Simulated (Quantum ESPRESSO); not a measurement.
This Quantum ESPRESSO 7.5 run on NbTe2 needs a look.

pw.in

```
&CONTROL
  calculation = 'scf'
  prefix = 'pwscf'
  outdir = './tmp'
  pseudo_dir = './pseudo'
  tprnfor = .true.
  disk_io = 'nowf'
/
&SYSTEM
  ibrav = 0
  nat = 3
  ntyp = 2
  ecutwfc = 82
  nbnd = 34
  occupations = 'smearing'
  smearing = 'gaussian'
  degauss = 0.00367493
  nspin = 2
  starting_magnetization(1) = 0.0769
  starting_magnetization(2) = 0
  tot_magnetization = 1
  nosym = .true.
  input_dft = 'r2-scan'
/
&ELECTRONS
  conv_thr = 7.5d-07
  electron_maxstep = 100
  mixing_beta = 0.3
  mixing_ndim = 12
/
ATOMIC_SPECIES
Nb    92.9064 Nb.upf
Te   127.6000 Te.upf
CELL_PARAMETERS angstrom
   3.5887114700   -2.1999515200    0.0000000000
   3.5887114700    2.1999515200    0.0000000000
  -0.0035331300    0.0000000000    5.0608357300
ATOMIC_POSITIONS crystal
Nb     0.0000000000    0.0000000000    0.0000000000
Te     0.6879000000    0.6879000000    0.2889000000
Te     0.3121000000    0.3121000000    0.7111000000
K_POINTS automatic
2 2 2 0 0 0
HUBBARD {ortho-atomic}
U Nb-4d 4.0
```

Potentials or basis: PseudoDojo 0.4.1 SR PBEsol standard.

The run is started by

```console
$ OMP_NUM_THREADS=1 pw.x -in pw.in > pw.out
```

pw.out:

```text
This program is part of the open-source Quantum ESPRESSO suite
     for quantum simulation of materials; please cite
         "P. Giannozzi et al., J. Phys.:Condens. Matter 21 395502 (2009);
         "P. Giannozzi et al., J. Phys.:Condens. Matter 29 465901 (2017);
         "P. Giannozzi et al., J. Chem. Phys. 152 154105 (2020);
     in publications or presentations arising from this work. More details at

     IMPORTANT: XC functional enforced from input :
     Exchange-correlation= R2-SCAN
                           (   0   0   0   0   0 263 267)
     Any further DFT definition will be discarded
     Please, verify this is what you really want

     Message from routine setup :
     BEWARE: nonlinear core correction is not consistent with meta-GGA

     G-vector sticks info
     --------------------
     sticks:   dense  smooth     PW     G-vecs:    dense   smooth      PW
     Sum        1453    1453    417                54071    54071    8129

     Using Slab Decomposition

     bravais-lattice index     =            0
     lattice parameter (alat)  =       7.9545  a.u.
     unit-cell volume          =     539.2628 (a.u.)^3
[... 151 lines left out ...]
     Atomic magnetic moment for atom   1 =   1.42617
     SPIN  1
     eigenvalues:
       0.286  0.290  0.391  0.475  0.610
     eigenvectors (columns):
      -0.001 -0.896  0.423 -0.137  0.000
       0.000  0.123 -0.059 -0.991  0.000
      -0.280  0.000  0.000 -0.000 -0.960
      -0.000 -0.427 -0.904  0.001 -0.000
       0.960 -0.001  0.000  0.000 -0.280
     occupation matrix ns (before diag.):
       0.311  0.023  0.000 -0.039  0.000
       0.023  0.472 -0.000  0.005 -0.000
       0.000 -0.000  0.585  0.000  0.087
      -0.039  0.005  0.000  0.372  0.000
       0.000 -0.000  0.087  0.000  0.312
     SPIN  2
     eigenvalues:
       0.041  0.067  0.078  0.184  0.256
     eigenvectors (columns):
      -0.640  0.000  0.766  0.000  0.055
       0.503  0.000  0.364  0.000  0.784
      -0.000 -0.746  0.000  0.666 -0.000
      -0.581 -0.000 -0.529  0.000  0.619
      -0.000 -0.666  0.000 -0.746  0.000
     occupation matrix ns (before diag.):
       0.063  0.020  0.000 -0.008 -0.000
       0.020  0.178  0.000  0.097  0.000
       0.000  0.000  0.119 -0.000 -0.058
      -0.008  0.097 -0.000  0.134  0.000
      -0.000  0.000 -0.058  0.000  0.132

     Number of occupied Hubbard levels =    2.6781

     total energy              =    -473.23346784 Ry
     estimated scf accuracy    <      57.11203209 Ry

     total magnetization       =     1.00 Bohr mag/cell
     absolute magnetization    =     1.66 Bohr mag/cell
[... 78 lines left out ...]
     total magnetization       =     1.00 Bohr mag/cell
     absolute magnetization    =     2.43 Bohr mag/cell

     iteration # 10     ecut=    82.00 Ry     beta= 0.30
     Davidson diagonalization with overlap
```

Question: How did it end, and where is the flaw?

Answer: The calculation hadn't finished when its time ran out. The input holds a flaw that was put in on purpose: unknown functional name (input_dft = r2-scan).

Timing: the PBEsol+U single point behind this (3 atoms in its input) was stopped at its time limit after 3.3 min of wall time on one thread of Intel Xeon Platinum 8259CL (Skylake/Cascade Lake). The host was shared, so the time is rough.
